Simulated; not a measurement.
Theory: DFT PBE, scalar-relativistic, plane waves, PAW. All cells share a 420 eV cutoff and Γ-centred k meshes spaced at most about 0.3 Å⁻¹ (about 0.25 or finer for metals, 2π included). No spin polarisation in the final relaxations.

These are static total energies at zero pressure.

Two forms of AsO were relaxed alike.

A.

```
CELL_PARAMETERS angstrom
3.90283 0.00000 0.00000
0.00000 3.90283 0.00000
0.00000 0.00000 3.96837
ATOMIC_POSITIONS crystal
As 0.50000 0.00000 0.22435
As 0.00000 0.50000 0.77565
O 0.50000 0.50000 0.00000
O 0.00000 0.00000 0.00000
```

B.

```
CELL_PARAMETERS angstrom
0.00000 2.54723 2.54723
2.54723 0.00000 2.54723
2.54723 2.54723 0.00000
ATOMIC_POSITIONS crystal
As 0.00000 0.00000 0.00000
O 0.75000 0.75000 0.75000
```

Question: Which would you expect to be lower, and how large is the difference?

Answer: A is lower, by 256 meV/atom. A has the litharge type, space group P4/nmm (No. 129), 15.1 Å³/atom and no gap on its mesh; B has the zinc blende type, space group F-43m (No. 216), 16.5 Å³/atom and no gap. Counting O atoms around As (those within 1.25 times the shortest such distance or 1.15 times the sum of covalent radii, 1.27 where that leaves under three; the shortest distance is added where it exceeds 1.18 times the sum of covalent radii), A has As 4 and B has As 4 from 2.2 Å. Both come from invented guesses. A third cell relaxed alike, in P4/mmm, lies 118 meV/atom below the lower of the two.

No dispersion correction is applied, so the spacing and binding between layers, chains or molecules are poorly described (P4/nmm), and this can change margins and order among such cells. In F-43m an odd number of electrons in the primitive cell allows no gap without spin; a larger cell or a magnetic state could open one. A magnetic state wasn't ruled out in cells without spin, among them F-43m. Cells relaxed within their symmetry can be saddle points.

Timing: 3 of the runs behind this (PBE cell relaxation; inputs of 2 to 4 atoms) needed 50 s to 3.2 min of wall time each, on one thread of Intel Xeon at 2.7 GHz. Launch command: `dft run input.yaml --threads 1 --pin off --max-ram 2560MiB --backend cpu --events-out ev --progress --plain --runs-dir out`. The hosts were shared, so the times are rough. The program was a development build.
